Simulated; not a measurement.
Steps from a short run of molecular dynamics on a 2×2×2 supercell (24 atoms) of Cu2Se (antifluorite), relaxed with r2SCAN; forces from PBEsol, 2×2×2 mesh, Fermi-Dirac smearing of 0.026 eV, a Nosé-Hoover thermostat at fixed volume, set at 300 K. Computed, non-magnetic; the trajectory is short and the cell small, so nothing here is a converged average. The structure comes from a prototype and may be hypothetical.

Cell vectors in Å:
```
0.0000 5.7750 5.7750
5.7750 0.0000 5.7750
5.7750 5.7750 0.0000
```

**Question.** At 4 fs the positions in Å are
```
Se   0.021  -0.001  -0.001
Cu   1.444   1.448   1.446
Cu   4.332   4.329   4.338
Se   2.878   2.888  -0.012
Cu   4.333   4.331   1.440
Cu   7.218   7.218   4.332
Se   2.882  -0.013   2.886
Cu   4.330   1.439   4.334
Cu   7.230   4.324   7.219
Se   5.791   2.884   2.886
Cu   7.220   4.330   4.322
Cu  10.102   7.230   7.227
Se   0.013   2.883   2.893
Cu   1.435   4.334   4.337
Cu   4.329   7.222   7.220
Se   2.878   5.777   2.879
Cu   4.321   7.223   4.341
Cu   7.221  10.100   7.207
Se   2.884   2.892   5.776
Cu   4.330   4.325   7.236
Cu   7.222   7.222  10.095
Se   5.760   5.775   5.782
Cu   7.210   7.225   7.219
Cu  10.114  10.118  10.099
```
What are the forces, and how far does the free energy (smearing included) lie above that of step 0, with the atoms on their sites?

**Answer.** 0.2 meV an atom; forces in eV/Å:
```
Se  -0.086   0.034   0.027
Cu   0.015   0.016   0.004
Cu   0.002   0.001  -0.036
Se   0.062   0.022   0.046
Cu  -0.007  -0.006   0.006
Cu   0.016  -0.028   0.027
Se   0.035   0.074   0.039
Cu  -0.017   0.003  -0.008
Cu  -0.016   0.013  -0.007
Se  -0.166   0.035   0.006
Cu  -0.027   0.039   0.039
Cu   0.001  -0.009  -0.012
Se  -0.044  -0.029  -0.014
Cu   0.014   0.004  -0.011
Cu  -0.012   0.030   0.011
Se   0.099  -0.038  -0.031
Cu   0.021  -0.018  -0.020
Cu  -0.022   0.007   0.014
Se   0.097  -0.073  -0.053
Cu   0.017  -0.015  -0.008
Cu  -0.002  -0.017   0.015
Se   0.001  -0.026  -0.028
Cu   0.016  -0.024  -0.026
Cu   0.005   0.005   0.021
```

**Question.** At 12 fs the positions in Å are
```
Se   0.062  -0.004  -0.002
Cu   1.444   1.456   1.451
Cu   4.334   4.325   4.351
Se   2.859   2.888  -0.036
Cu   4.338   4.332   1.432
Cu   7.216   7.217   4.334
Se   2.871  -0.039   2.885
Cu   4.328   1.430   4.340
Cu   7.254   4.309   7.218
Se   5.822   2.877   2.884
Cu   7.221   4.329   4.303
Cu  10.095   7.252   7.243
Se   0.038   2.873   2.904
Cu   1.417   4.341   4.348
Cu   4.325   7.228   7.223
Se   2.860   5.781   2.861
Cu   4.301   7.232   4.361
Cu   7.225  10.087   7.185
Se   2.876   2.902   5.779
Cu   4.328   4.313   7.272
Cu   7.229   7.230  10.073
Se   5.731   5.774   5.796
Cu   7.192   7.237   7.218
Cu  10.129  10.141  10.084
```
What are the forces, and how far does the free energy (smearing included) lie above that of step 0, with the atoms on their sites?

**Answer.** 2.2 meV an atom; forces in eV/Å:
```
Se  -0.279   0.110   0.078
Cu   0.050   0.044   0.008
Cu   0.006   0.005  -0.098
Se   0.178   0.075   0.144
Cu  -0.014  -0.013   0.016
Cu   0.045  -0.083   0.085
Se   0.098   0.229   0.096
Cu  -0.043   0.009  -0.020
Cu  -0.051   0.033  -0.016
Se  -0.506   0.110   0.015
Cu  -0.082   0.106   0.117
Cu  -0.007  -0.014  -0.023
Se  -0.126  -0.075  -0.044
Cu   0.055  -0.003  -0.052
Cu  -0.036   0.087   0.034
Se   0.282  -0.111  -0.086
Cu   0.063  -0.057  -0.062
Cu  -0.067   0.022   0.056
Se   0.288  -0.228  -0.160
Cu   0.051  -0.048  -0.031
Cu   0.000  -0.061   0.048
Se   0.022  -0.074  -0.081
Cu   0.057  -0.077  -0.090
Cu   0.017   0.013   0.064
```

**Question.** At 24 fs the positions in Å are
```
Se   0.120  -0.005  -0.002
Cu   1.445   1.470   1.458
Cu   4.337   4.319   4.369
Se   2.833   2.891  -0.069
Cu   4.344   4.332   1.420
Cu   7.213   7.213   4.339
Se   2.857  -0.074   2.883
Cu   4.324   1.417   4.348
Cu   7.288   4.288   7.217
Se   5.860   2.867   2.881
Cu   7.222   4.329   4.277
Cu  10.083   7.285   7.267
Se   0.073   2.858   2.921
Cu   1.391   4.351   4.364
Cu   4.317   7.239   7.228
Se   2.838   5.784   2.832
Cu   4.273   7.245   4.389
Cu   7.231  10.067   7.152
Se   2.870   2.912   5.780
Cu   4.326   4.294   7.324
Cu   7.239   7.240  10.041
Se   5.688   5.773   5.816
Cu   7.167   7.254   7.216
Cu  10.152  10.176  10.062
```
What are the forces, and how far does the free energy (smearing included) lie above that of step 0, with the atoms on their sites?

**Answer.** 7.9 meV an atom; forces in eV/Å:
```
Se  -0.597   0.250   0.149
Cu   0.117   0.076  -0.002
Cu   0.007   0.011  -0.172
Se   0.323   0.151   0.290
Cu  -0.017  -0.016   0.017
Cu   0.085  -0.165   0.182
Se   0.170   0.460   0.124
Cu  -0.064   0.016  -0.034
Cu  -0.109   0.046  -0.018
Se  -0.963   0.226   0.024
Cu  -0.171   0.182   0.228
Cu  -0.026  -0.006  -0.015
Se  -0.254  -0.101  -0.085
Cu   0.148  -0.043  -0.153
Cu  -0.073   0.161   0.069
Se   0.504  -0.200  -0.134
Cu   0.130  -0.121  -0.127
Cu  -0.125   0.032   0.150
Se   0.529  -0.444  -0.307
Cu   0.099  -0.097  -0.080
Cu   0.016  -0.145   0.103
Se   0.097  -0.128  -0.138
Cu   0.127  -0.164  -0.204
Cu   0.046   0.019   0.133
```

**Question.** At 28 fs the positions in Å are
```
Se   0.137  -0.005  -0.002
Cu   1.446   1.475   1.461
Cu   4.338   4.317   4.374
Se   2.826   2.892  -0.079
Cu   4.345   4.332   1.417
Cu   7.213   7.211   4.342
Se   2.853  -0.084   2.883
Cu   4.322   1.412   4.351
Cu   7.299   4.281   7.217
Se   5.870   2.865   2.880
Cu   7.222   4.330   4.269
Cu  10.079   7.295   7.275
Se   0.084   2.852   2.926
Cu   1.383   4.354   4.369
Cu   4.314   7.243   7.229
Se   2.832   5.785   2.822
Cu   4.264   7.248   4.397
Cu   7.232  10.061   7.142
Se   2.870   2.914   5.779
Cu   4.326   4.287   7.341
Cu   7.242   7.242  10.031
Se   5.673   5.771   5.822
Cu   7.159   7.259   7.214
Cu  10.160  10.187  10.056
```
What are the forces, and how far does the free energy (smearing included) lie above that of step 0, with the atoms on their sites?

**Answer.** 10.1 meV an atom; forces in eV/Å:
```
Se  -0.696   0.302   0.171
Cu   0.142   0.083  -0.010
Cu   0.007   0.013  -0.193
Se   0.359   0.173   0.330
Cu  -0.015  -0.016   0.015
Cu   0.097  -0.192   0.215
Se   0.188   0.528   0.120
Cu  -0.067   0.018  -0.039
Cu  -0.129   0.046  -0.016
Se  -1.086   0.261   0.025
Cu  -0.202   0.200   0.262
Cu  -0.032  -0.003  -0.008
Se  -0.296  -0.098  -0.094
Cu   0.183  -0.064  -0.194
Cu  -0.083   0.181   0.078
Se   0.559  -0.218  -0.139
Cu   0.154  -0.144  -0.149
Cu  -0.139   0.030   0.184
Se   0.589  -0.502  -0.346
Cu   0.113  -0.112  -0.100
Cu   0.024  -0.175   0.119
Se   0.125  -0.140  -0.149
Cu   0.149  -0.191  -0.240
Cu   0.057   0.019   0.157
```

The PBEsol dynamics run behind this (24 atoms in its input) was stopped at its time limit after 7.6 min of wall time on 4 threads of Intel Xeon at 2.5 GHz (Skylake/Cascade Lake), with a peak memory of 2.7 GiB. Command: `dft run input.yaml --threads 4 --pin off --max-ram 3686MiB --backend cpu --events-out ev --progress --plain --runs-dir out`. The host was shared, and the program was a development build.
